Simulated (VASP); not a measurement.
**GeH: relaxation of cell and atoms with PBE**

GeH, a slab with vacuum:

```xyz
4
Lattice="4.0672 0.0000 0.0000 -2.0336 3.5223 0.0000 0.0000 0.0000 21.8200" Properties=species:S:1:pos:R:3 pbc="T T T"
Ge    0.0000    2.3482   11.2779
Ge    2.0336    1.1741   10.5421
H     0.0000    2.3482   12.8277
H     2.0336    1.1741    8.9923
```

The cell was built by a generator and needn't be a form met in nature.

```json
{
 "Program": "VASP 6.6.1",
 "Task": "relaxation of cell and atoms",
 "Functional": "PBE",
 "Potentials or basis": "VASP PAW PBE potentials, release 64 (Ge_d, H)",
 "Cutoff": "600 eV",
 "k mesh": "9 × 9 × 1",
 "Occupations": "gaussian, width 0.03 eV",
 "Spin": "no spin polarisation",
 "Further INCAR settings": "ALGO = Normal; EDIFF = 1e-07; IBRION = 2; EDIFFG = -0.005; NSW = 90; ISIF = 3"
}
```

The largest force after relaxing is 0.004 eV/Å and the band gap on the k mesh is 1.03 eV, direct.

Forces on the atoms (eV/Å):
```
Ge   0.000  0.000  0.004
Ge   0.000  0.000 -0.004
H    0.000  0.000 -0.003
H    0.000  0.000  0.003
```

Final structure:
```
Ge H
1.0
     4.06719    0.00000    0.00000
    -2.03360    3.52229    0.00000
     0.00000    0.00000   21.82000
Ge H
2 2
Cartesian
  0.0000 2.3482 11.2779
  2.0336 1.1741 10.5421
  0.0000 2.3482 12.8277
  2.0336 1.1741 8.9923
```

Levels at points of the mesh, in eV from the valence-band top:
| k point | band 13 | band 14 | band 15 | band 16 | band 17 | band 18 |
| --- | --- | --- | --- | --- | --- | --- |
| (0.00, 0.00, 0.00) | -2.44 | 0.00 | 0.00 | 1.03 | 3.86 | 4.14 |

Run time: 97 s on 1 thread of Intel(R) Xeon(R) 6975P-C (Granite Rapids) (shared host), peak memory 0.44 GiB.

Caveat: the relaxation stopped at its first step, so nothing moved.
